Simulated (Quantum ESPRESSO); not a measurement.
Set up this calculation in Quantum ESPRESSO 7.5, as the native input.

```
Task                : single point
Functional          : PBEsol
Potentials or basis : SSSP 1.3 efficiency PBE
Cutoff              : 816 eV
Density cutoff      : 6531 eV
k mesh              : 7 × 7 × 7
Occupations         : fermi-dirac, width 0.05 eV
Spin                : no spin polarisation
Hubbard terms       : Ta d U = 4 eV
Hubbard projectors  : ortho-atomic
Mixing beta         : 0.3
Most SCF iterations : 120
SCF threshold       : 8e-10 Ry
```

Ta3H:

```
CELL_PARAMETERS angstrom
-2.57402 2.57402 2.57402
2.57402 -2.57402 2.57402
2.57402 2.57402 -2.57402
ATOMIC_POSITIONS crystal
Ta 0.50000 0.50000 0.00000
Ta 0.50000 0.00000 0.50000
Ta 0.00000 0.50000 0.50000
H 0.00000 0.00000 0.00000
```

The cell was built by a generator and needn't be a form met in nature.

The input as run:

pw.in

```
&CONTROL
  calculation = 'scf'
  prefix = 'pwscf'
  outdir = './tmp'
  pseudo_dir = './pseudo'
  tprnfor = .true.
  tstress = .true.
  disk_io = 'nowf'
/
&SYSTEM
  ibrav = 0
  A = 4.45833342
  nat = 4
  ntyp = 2
  ecutwfc = 60
  ecutrho = 480
  nbnd = 31
  input_dft = 'pbesol'
  occupations = 'smearing'
  smearing = 'fd'
  degauss = 0.00367493
/
&ELECTRONS
  conv_thr = 8d-10
  electron_maxstep = 120
  mixing_beta = 0.3
/
ATOMIC_SPECIES
Ta   180.9479 Ta_pbe_v1.uspp.F.UPF
H      1.0080 H.pbe-rrkjus_psl.1.0.0.UPF
CELL_PARAMETERS alat
  -0.5773502692    0.5773502692    0.5773502692
   0.5773502692   -0.5773502692    0.5773502692
   0.5773502692    0.5773502692   -0.5773502692
ATOMIC_POSITIONS alat
Ta     0.0000000000    0.0000000000    0.5773502692
Ta     0.0000000000    0.5773502692    0.0000000000
Ta     0.5773502692    0.0000000000    0.0000000000
H      0.0000000000    0.0000000000    0.0000000000
K_POINTS automatic
7 7 7 0 0 0
HUBBARD {ortho-atomic}
U Ta-5d 4.0
```

Potentials or basis: SSSP 1.3 efficiency PBE.

Command:

```bash
$ OMP_NUM_THREADS=1 pw.x -in pw.in > pw.out
```

Results of the run:

- Pressure: 1.0 GPa
- Band gap on the k mesh: none (metal or under the smearing width)

Caveat: the potentials were made for another functional, which shifts forces and pressure; U without spin polarisation on a metal has little footing; the U is typed as a test and isn't derived for this compound.

Wall time 67 s on 1 thread of Intel(R) Xeon(R) 6975P-C (Granite Rapids) (shared host), peak memory 0.61 GiB.
